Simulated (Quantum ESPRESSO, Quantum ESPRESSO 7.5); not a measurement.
# H-SiC-H chair, 1 layer: a series in biaxial strain

Aim: how the results for H-SiC-H chair, 1 layer change with biaxial strain.

Main program and level: Quantum ESPRESSO 7.5; plane-wave DFT, PBE, GBRV ultrasoft pseudopotentials.

## (1) Starting point

The cell holds 4 atoms: 2 H, 1 C and 1 Si. Its edges and angles: a = 3.086 Å, b = 3.086 Å, c = 18.113 Å, α = 90.0°, β = 90.0°, γ = 120.0°. Vacuum lies along c.

Set-up: Cell and atoms are first relaxed; each strained cell is then held and the atoms relax in it. A periodic run with 15 Å of vacuum in the starting cell and a dipole correction gives the vacuum levels, and bands follow along a path.

Members -2, -1, 0, 1 and 2 took the same steps and show in the table alone.

This sheet is a model structure: its symmetry is held, and its stability is not tested here.

## (2) Relaxing cell and ions of the reference

What the set-up leaves free in this member is relaxed.

Input file ref.relax.in:

```
&control
  prefix = 'ref.relax'
  outdir = './out'
  pseudo_dir = './pseudo'
  nstep = 80
  forc_conv_thr = 0.0004
  calculation = 'vc-relax'
  etot_conv_thr = 1e-06
/
&system
  ibrav = 0
  nat = 4
  ntyp = 3
  ecutwfc = 50
  ecutrho = 250
  occupations = 'smearing'
  smearing = 'fd'
  degauss = 0.004
/
&electrons
  conv_thr = 1e-09
  mixing_beta = 0.4
  electron_maxstep = 120
  mixing_mode = 'plain'
/
&ions
/
&cell
  cell_dofree = '2Dxy'
  press_conv_thr = 0.3
/
ATOMIC_SPECIES
  H   1.0080  h_pbe_v1.4.uspp.F.UPF
  C   12.0110  c_pbe_v1.2.uspp.F.UPF
  Si  28.0850  si_pbe_v1.uspp.F.UPF
CELL_PARAMETERS angstrom
  3.08550000000000 0.00000000000000 0.00000000000000
  -1.54275000000000 2.67212138337689 0.00000000000000
  0.00000000000000 0.00000000000000 18.11333333333333
ATOMIC_POSITIONS crystal
  H   0.666666666700 0.333333333300 0.414059624586
  C   0.666666666700 0.333333333300 0.473132131027
  Si  0.333333333300 0.666666666700 0.507545086492
  H   0.333333333300 0.666666666700 0.585940375414
K_POINTS automatic
  12 12 1 0 0 0
```

Launch:

```sh
> OMP_NUM_THREADS=1 mpirun -n 4 pw.x -nk 4 -in ref.relax.in > ref.relax.out
```

Log:

```text
Program PWSCF v.7.5 starts
[citation notice left out]

     Parallel version (MPI & OpenMP), running on       4 processor cores
     Number of MPI processes:                 4
     Threads/MPI process:                     1

     MPI processes distributed on     1 nodes
[...]
Current dimensions of program PWSCF are:
     Max number of different atomic species (ntypx) = 10
     Max number of k-points (npk) =  40000
     Max angular momentum in pseudopotentials (lmaxx) =  4
     Message from routine setup:
     using ibrav=0 with symmetry is DISCOURAGED, use correct ibrav instead

     K-points division:     npool     =       4
     Subspace diagonalization in iterative solution of the eigenvalue problem:
     a serial algorithm will be used

     G-vector sticks info
     --------------------
     sticks:   dense  smooth     PW     G-vecs:    dense   smooth      PW
     Sum         583     475    151                67295    48065    8047

     Using Slab Decomposition

     bravais-lattice index     =            0
     lattice parameter (alat)  =       5.8307  a.u.
     unit-cell volume          =    1007.8055 (a.u.)^3
     number of atoms/cell      =            4
     number of atomic types    =            3
     number of electrons       =        10.00
     number of Kohn-Sham states=            9
     kinetic-energy cutoff     =      50.0000  Ry
     charge density cutoff     =     250.0000  Ry
     scf convergence threshold =      1.0E-09
     mixing beta               =       0.4000
     number of iterations used =            8  plain     mixing
     energy convergence thresh.=      1.0E-06
     force convergence thresh. =      4.0E-04
     press convergence thresh. =      3.0E-01
     Exchange-correlation= SLA  PW   PBE  PBE
                           (   1   4   3   4   0   0   0)
     nstep                     =           80

     celldm(1)=   5.830750  celldm(2)=   0.000000  celldm(3)=   0.000000
     celldm(4)=   0.000000  celldm(5)=   0.000000  celldm(6)=   0.000000

     crystal axes: (cart. coord. in units of alat)
               a(1) = (   1.000000   0.000000   0.000000 )
               a(2) = (  -0.500000   0.866025   0.000000 )
               a(3) = (   0.000000   0.000000   5.870469 )

     reciprocal axes: (cart. coord. in units 2 pi/alat)
               b(1) = (  1.000000  0.577350 -0.000000 )
               b(2) = (  0.000000  1.154701  0.000000 )
               b(3) = (  0.000000 -0.000000  0.170344 )

     PseudoPot. # 1 for H  read from file:
     ./pseudo/h_pbe_v1.4.uspp.F.UPF
     Pseudo is Ultrasoft, Zval =  1.0
     Generated by new atomic code, or converted to UPF format
     Using radial grid of  615 points,  2 beta functions with:
                l(1) =   0
                l(2) =   0
     Q(r) pseudized with  8 coefficients,  rinner =    0.700

     PseudoPot. # 2 for C  read from file:
     ./pseudo/c_pbe_v1.2.uspp.F.UPF
     Pseudo is Ultrasoft + core correction, Zval =  4.0
     Generated by new atomic code, or converted to UPF format
     Using radial grid of  721 points,  4 beta functions with:
                l(1) =   0
                l(2) =   0
                l(3) =   1
                l(4) =   1
     Q(r) pseudized with  8 coefficients,  rinner =    1.100   1.100   1.100

     PseudoPot. # 3 for Si read from file:
     ./pseudo/si_pbe_v1.uspp.F.UPF
     Pseudo is Ultrasoft + core correction, Zval =  4.0
     Generated by new atomic code, or converted to UPF format
     Using radial grid of  899 points,  6 beta functions with:
                l(1) =   0
                l(2) =   0
                l(3) =   1
                l(4) =   1
                l(5) =   2
                l(6) =   2
     Q(r) pseudized with  8 coefficients,  rinner =    0.900   0.900   0.900
                                                       0.900   0.900

     atomic species   valence    mass     pseudopotential
     H                 1.00     1.00800     H ( 1.00)
     C                 4.00    12.01100     C ( 1.00)
     Si                4.00    28.08500     Si( 1.00)

      6 Sym. Ops. (no inversion) found

   Cartesian axes

     site n.     atom                  positions (alat units)
         1        H      tau(   1) = (   0.5000000   0.2886751   2.4307244  )
         2        C      tau(   2) = (   0.5000000   0.2886751   2.7775077  )
         3        Si     tau(   3) = (  -0.0000000   0.5773503   2.9795279  )
         4        H      tau(   4) = (  -0.0000000   0.5773503   3.4397450  )

     number of k points=    19  Fermi-Dirac smearing, width (Ry)=  0.0040
                       cart. coord. in units 2pi/alat
        k(    1) = (   0.0000000   0.0000000   0.0000000), wk =   0.0138889
        k(    2) = (   0.0000000   0.0962250   0.0000000), wk =   0.0833333
        k(    3) = (   0.0000000   0.1924501   0.0000000), wk =   0.0833333
        k(    4) = (   0.0000000   0.2886751   0.0000000), wk =   0.0833333
        k(    5) = (   0.0000000   0.3849002   0.0000000), wk =   0.0833333
        k(    6) = (   0.0000000   0.4811252   0.0000000), wk =   0.0833333
        k(    7) = (   0.0000000  -0.5773503   0.0000000), wk =   0.0416667
        k(    8) = (   0.0833333   0.1443376   0.0000000), wk =   0.0833333
        k(    9) = (   0.0833333   0.2405626   0.0000000), wk =   0.1666667
        k(   10) = (   0.0833333   0.3367877   0.0000000), wk =   0.1666667
[...]
k(   19) = (   0.3333333   0.5773503   0.0000000), wk =   0.0277778

     Dense  grid:    67295 G-vectors     FFT dimensions: (  30,  30, 180)

     Smooth grid:    48065 G-vectors     FFT dimensions: (  27,  27, 160)

     Estimated max dynamical RAM per process >     110.38 MB

     Estimated total dynamical RAM >     392.22 MB

     Initial potential from superposition of free atoms

     starting charge       9.9993, renormalised to      10.0000

     negative rho (up, down):  1.346E-04 0.000E+00
     Starting wfcs are   10 randomized atomic wfcs

     total cpu time spent up to now is        1.1 secs

     per-process dynamical memory:    53.2 Mb

     Self-consistent Calculation

     iteration #  1     ecut=    50.00 Ry     beta= 0.40
     Davidson diagonalization with overlap
     ethr =  1.00E-02,  avg # of iterations =  4.1

     negative rho (up, down):  1.070E-04 0.000E+00

     total cpu time spent up to now is        1.9 secs

     total energy              =     -23.36384778 Ry
     estimated scf accuracy    <       0.64205799 Ry

     iteration #  2     ecut=    50.00 Ry     beta= 0.40
[...]
atom    2 type  2   force =     0.00000000    0.00000000   -0.00893926
     atom    3 type  3   force =     0.00000000    0.00000000    0.00629694
     atom    4 type  1   force =     0.00000000   -0.00000000    0.00463418

     Total force =     0.012042     Total SCF correction =     0.000006

     Computing stress (Cartesian axis) and pressure

     negative rho (up, down):  1.318E-04 0.000E+00
          total   stress  (Ry/bohr**3)                   (kbar)     P=        7.34
   0.00006094   0.00000000   0.00000000            8.96        0.00        0.00
   0.00000000   0.00006094  -0.00000000            0.00        8.96       -0.00
   0.00000000  -0.00000000   0.00002775            0.00       -0.00        4.08

     Energy error            =      1.6E-03 Ry
     Gradient error          =      8.9E-03 Ry/Bohr
     Cell gradient error     =      9.0E+00 kbar

     number of scf cycles    =   3
     number of bfgs steps    =   2

     enthalpy           old  =     -23.4553767328 Ry
     enthalpy           new  =     -23.4570023324 Ry

     CASE: enthalpy          _new < enthalpy          _old

     new trust radius        =       0.0133209134 bohr
     new conv_thr            =       0.0000000002 Ry

     new unit-cell volume =   1017.90227 a.u.^3 (   150.83755 Ang^3 )
     density =      0.46360 g/cm^3

CELL_PARAMETERS (angstrom)
   3.100917671   0.000000000   0.000000000
  -1.550458836   2.685473478   0.000000000
   0.000000000   0.000000000  18.113333333

ATOMIC_POSITIONS (crystal)
H                0.6666666667        0.3333333333        0.4129681869
C                0.6666666667        0.3333333333        0.4739809305
Si               0.3333333333        0.6666666667        0.5056582802
H                0.3333333333        0.6666666667        0.5880698199

[...]
NEW-OLD atomic charge density approx. for the potential
     New effective cutoffs (rho, wfc):  249.58   49.98

     negative rho (up, down):  1.295E-04 0.000E+00

     total cpu time spent up to now is       24.5 secs

     per-process dynamical memory:    63.1 Mb

[...]
!    total energy              =     -23.45732340 Ry
[...]
Total force =     0.007795     Total SCF correction =     0.000011
[...]
number of bfgs steps    =   3
[...]
new trust radius        =       0.0210647650 bohr
[...]
!    total energy              =     -23.45756876 Ry
[...]
Total force =     0.007995     Total SCF correction =     0.000006
[...]
number of bfgs steps    =   4
[...]
new trust radius        =       0.0117810290 bohr
[...]
!    total energy              =     -23.45763231 Ry
[...]
Total force =     0.003957     Total SCF correction =     0.000004
[...]
number of bfgs steps    =   5
[...]
new trust radius        =       0.0046613638 bohr
[...]
!    total energy              =     -23.45764902 Ry
[...]
Total force =     0.002568     Total SCF correction =     0.000004
[...]
number of bfgs steps    =   6
[...]
new trust radius        =       0.0042838933 bohr
[...]
!    total energy              =     -23.45766182 Ry
[...]
Total force =     0.002512     Total SCF correction =     0.000004
[...]
number of bfgs steps    =   7
[...]
new trust radius        =       0.0035495327 bohr
[...]
!    total energy              =     -23.45766791 Ry
[...]
Total force =     0.001588     Total SCF correction =     0.000001
[...]
number of bfgs steps    =   8
[...]
new trust radius        =       0.0014602505 bohr
[...]
!    total energy              =     -23.45766907 Ry
[...]
Total force =     0.000414     Total SCF correction =     0.000004
[...]
number of bfgs steps    =   9
[...]
new trust radius        =       0.0001921508 bohr
[...]
!    total energy              =     -23.45766914 Ry
[...]
Total force =     0.000040     Total SCF correction =     0.000001
[...]
Self-consistent Calculation

     iteration #  1     ecut=    50.00 Ry     beta= 0.40
     Davidson diagonalization with overlap
     c_bands:  1 eigenvalues not converged
     ethr =  1.00E-06,  avg # of iterations = 17.2

     negative rho (up, down):  1.094E-04 0.000E+00

     total cpu time spent up to now is       72.1 secs

     total energy              =     -23.37409045 Ry
     estimated scf accuracy    <       0.60575681 Ry

[...]
iteration # 15     ecut=    50.00 Ry     beta= 0.40
[...]
negative rho (up, down):  1.378E-04 0.000E+00

[...]
End of self-consistent calculation

          k = 0.0000 0.0000 0.0000 (  6257 PWs)   bands (ev):

   -16.5784 -10.2044  -5.5658  -3.2282  -3.2282   0.7611   1.9318   2.4829
     2.5846

          k =-0.0000 0.0951 0.0000 (  6219 PWs)   bands (ev):

   -16.4725 -10.1271  -5.5340  -3.7819  -3.3730   0.8879   2.0674   2.6247
     2.8997

          k =-0.0000 0.1902 0.0000 (  6199 PWs)   bands (ev):

   -16.1604  -9.9136  -5.5096  -4.9619  -3.7289   1.2407   2.4531   2.7457
     3.0779

          k =-0.0000 0.2852 0.0000 (  6152 PWs)   bands (ev):

   -15.6624  -9.6432  -6.4678  -5.2830  -4.1461   1.6359   2.3061   3.0568
     3.4658

          k =-0.0000 0.3803 0.0000 (  6164 PWs)   bands (ev):

   -15.0292  -9.5817  -7.4655  -5.2862  -4.5075   1.3441   2.6296   3.5207
     4.2616

          k =-0.0000 0.4754 0.0000 (  6150 PWs)   bands (ev):

   -14.3946 -10.0505  -7.6925  -5.3781  -4.7457   0.9949   2.8718   3.9042
     4.5253

[...]
the Fermi energy is    -1.8076 ev

!    total energy              =     -23.45767689 Ry
     estimated scf accuracy    <          2.1E-13 Ry
     smearing contrib. (-TS)   =      -0.00000000 Ry
     internal energy E=F+TS    =     -23.45767689 Ry

     The total energy is F=E-TS. E is the sum of the following terms:
     one-electron contribution =    -161.80307721 Ry
     hartree contribution      =      82.73718156 Ry
     xc contribution           =      -9.43706225 Ry
     ewald contribution        =      65.04528101 Ry

     convergence has been achieved in  15 iterations

     negative rho (up, down):  1.378E-04 0.000E+00

     Forces acting on atoms (cartesian axes, Ry/au):

     atom    1 type  1   force =     0.00000000   -0.00000000    0.00000830
     atom    2 type  2   force =     0.00000000    0.00000000   -0.00003270
     atom    3 type  3   force =     0.00000000    0.00000000    0.00002139
     atom    4 type  1   force =     0.00000000    0.00000000    0.00000301

     Total force =     0.000040     Total SCF correction =     0.000000

     Computing stress (Cartesian axis) and pressure

     negative rho (up, down):  1.378E-04 0.000E+00
          total   stress  (Ry/bohr**3)                   (kbar)     P=       -0.03
   0.00000005   0.00000000   0.00000000            0.01        0.00        0.00
  -0.00000000   0.00000005  -0.00000000           -0.00        0.01       -0.00
   0.00000000  -0.00000000  -0.00000070            0.00       -0.00       -0.10

[...]
=------------------------------------------------------------------------------=
   JOB DONE.
=------------------------------------------------------------------------------=
```

The job ended after 83 s (4 MPI ranks of Arm Neoverse V1, shared host; peak memory 0.59 GiB; 5.6 min of CPU time).

Relaxation path:

```
step  energy less that of the first step (eV)  largest force (eV/Å)  volume (Å³)
   1                                   0.0000                2.1798       149.34
   2                                  -0.0742                1.2775       149.71
   3                                  -0.0964                0.2298       150.21
   4                                  -0.1007                0.1613       150.84
   5                                  -0.1041                0.1598       151.84
   6                                  -0.1049                0.0803       152.39
   7                                  -0.1052                0.0452       152.62
   8                                  -0.1053                0.0469       152.82
   9                                  -0.1054                0.0250       152.94
  10                                  -0.1054                0.0079       152.96
  11                                  -0.1054                0.0008       152.95
  12                                  -0.1055                0.0008       152.95
```

| cell as run | before | after | change |
| --- | --- | --- | --- |
| a (Å) | 3.086 | 3.123 | +1.2 % |
| b (Å) | 3.086 | 3.123 | +1.2 % |

The atoms that moved most (Å, along periodic axes as changes of fractional coordinates times the final cell, across vacuum about the mean position):

```
atom     dx     dy      dz  length
  H4  0.000  0.000   0.044   0.044
 Si3  0.000  0.000  -0.035   0.035
  H1  0.000  0.000  -0.025   0.025
  C2  0.000  0.000   0.016   0.016
```

Final coordinates:

```cif
data_structure
_symmetry_space_group_name_H-M 'P 1'
_symmetry_Int_Tables_number 1
_cell_length_a 3.1226
_cell_length_b 3.1226
_cell_length_c 18.1133
_cell_angle_alpha 90.000
_cell_angle_beta 90.000
_cell_angle_gamma 120.000
_cell_volume 152.95
loop_
_atom_site_label
_atom_site_type_symbol
_atom_site_fract_x
_atom_site_fract_y
_atom_site_fract_z
_atom_site_occupancy
H1 H 0.66667 0.33333 0.41270 1
C2 C 0.66667 0.33333 0.47401 1
Si3 Si 0.33333 0.66667 0.50562 1
H4 H 0.33333 0.66667 0.58834 1
```

 The last row is no step: it is a fresh SCF in the final cell with a new plane-wave basis, -0 meV from the row before.

Read from the output:

```
free energy  : -319.1580 eV
Fermi energy : -1.808 eV
```

(Part 1 of 7 ends here.)

[Logs are printed without paths, hosts, clocks, repeated set-up lines and the standing remarks that a program may print on its own settings, such as how far it seeks lower states.]

[Hosts, paths, dates, database ids (printed as entryN), source tags and the programs' standing remarks are cut or masked in the printed files.]

[Maps of the electrostatic potential energy from the unnamed code leave out the sawtooth potential of an applied field or a dipole correction, so their vacuum need not be flat; planar profiles and work functions include it.]
